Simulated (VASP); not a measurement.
Here is a VASP 6.6.1 calculation.

Contents of INCAR:

```
SYSTEM = CdO
ALGO = Fast
EDIFF = 1E-7
EDIFFG = -0.002
ENCUT = 520
GGA = PE
IBRION = 2
ISIF = 3
ISMEAR = 0
LASPH = .True.
LCHARG = .False.
LREAL = .False.
LWAVE = .False.
NELM = 80
NSW = 80
PREC = Accurate
PSTRESS = 450.0
SIGMA = 0.1
```

KPOINTS

```
k-points
0
Gamma
  10 10 10
  0 0 0
```

The input POSCAR:

```
CdO                                     
1.0
    2.7423917106      0.0000000000     -0.0000000000
   -0.0000000000      2.7423917106     -0.0000000000
    0.0000000000     -0.0000000000      2.7423917106
  Cd              O             
     1     1
Direct
     0.0000000000000000    0.0000000000000000    0.0000000000000000
     0.5000000000000000    0.5000000000000000    0.5000000000000000
```

Potentials or basis: VASP PAW PBE potentials, release 64 (Cd, O).

Command:

```sh
$ cat potpaw_PBE.64/Cd/POTCAR potpaw_PBE.64/O/POTCAR > POTCAR
$ mpirun -np 1 vasp_std > vasp.out
```

Task: Estimate the relaxed volume.

Result: 10.32 Å³/atom.

Task: Estimate the band gap on the k mesh.

Result: None (metal or under the smearing width).

Task: Predict the space group after relaxing (to 0.05 Å).

Result: Pm-3m (No. 221).

Step by step:
```
step  energy change (eV)  largest force (eV/Å)  pressure (GPa)  volume (Å³)
   1              0.0000                0.0000           45.15        20.62
   2             -0.0081                0.0000           44.70        20.65
   3             -0.0025                0.0000           45.01        20.63
```

Caveat: the cell is relaxed towards a set pressure, so the enthalpy falls and the energy may rise.

Time and hardware: the PBE cell relaxation behind this (2 atoms in its input) needed 14 s of wall time on one MPI rank of Intel Xeon Platinum 8488C (Sapphire Rapids). The host was shared with other jobs.
